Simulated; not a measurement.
**Na$_{3}$Hg$_{2}$: reading a single point**

```yaml
crystal:
  lattice:
    - [1.24373, 5.46137, 5.11096]
    - [1.24373, -5.46137, 5.11096]
    - [5.71630, 0.00000, -5.11096]
  atoms:
    - { symbol: Hg, position: [0.43020, 0.04040, 0.12530] }
    - { symbol: Hg, position: [0.95960, 0.56980, 0.37470] }
    - { symbol: Hg, position: [0.56980, 0.95960, 0.87470] }
    - { symbol: Hg, position: [0.04040, 0.43020, 0.62530] }
    - { symbol: Na, position: [0.50000, 0.50000, 0.50000] }
    - { symbol: Na, position: [0.50000, 0.50000, 0.00000] }
    - { symbol: Na, position: [0.74040, 0.95680, 0.50340] }
    - { symbol: Na, position: [0.04320, 0.25960, 0.99660] }
    - { symbol: Na, position: [0.25960, 0.04320, 0.49660] }
    - { symbol: Na, position: [0.95680, 0.74040, 0.00340] }
```

The numbers come from plane-wave PAW DFT: PBE, no spin polarisation, 420 eV, 5×5×5 Γ-centred k points, fermi-dirac occupations (width 0.1 eV). Nothing was relaxed.

Q: Is the cell too large or too small?

A: The pressure is 0.9 GPa (compression positive), so with the atoms held at these fractions the cell would first expand; the forces are large, so a full relaxation may end otherwise. The principal stresses -1.6, -0.1, 4.3 GPa differ, so its shape would change too.

Q: Which atom feels the largest force, and which way?

A: The largest is on Hg2 (and as large on other atoms): 4.25 eV/Å, components (-2.36, -2.18, 2.79). It makes 179° with the line to a nearest neighbour, Hg4 at 2.41 Å, pointing away from it.

Q: Describe some of the short contacts.

A: Hg–Hg at 2.41 Å: least valence density 0.69 e/Å³ and ELF 0.24 there. Na–Hg at 3.35 Å: least valence density 0.05 e/Å³ and ELF 0.06 there. Na–Na at 3.62 Å: least valence density 0.02 e/Å³ and ELF 0.14 there, so no covalent bond. These are pseudo-fields; inside the PAW spheres they differ from the all-electron ones.

Q: Is there a gap?

A: It is a metal, with about 4 states/eV a cell as the mean within 0.25 eV of the Fermi level.

Q: Is it stable against the elements?

A: 0.05 eV an atom against the elements' usual phases (free molecules for gases, crystals otherwise, with no correction for O₂ or N₂), so at this geometry it isn't bound against them. Relaxing would lower it.

Q: Which element gives electrons and which takes them?

A: Bader charges in e: Na +0.66, Hg -0.98. In the mean Na gives up most and Hg takes most.

Origin: a known structure type with other elements, at an estimated volume, so it need not be a known compound. Caveats: atoms or cell far from equilibrium.

Timing: the run behind this (10 atoms in its input) took 4.2 min on one thread (processor not recorded). The program was a development build.
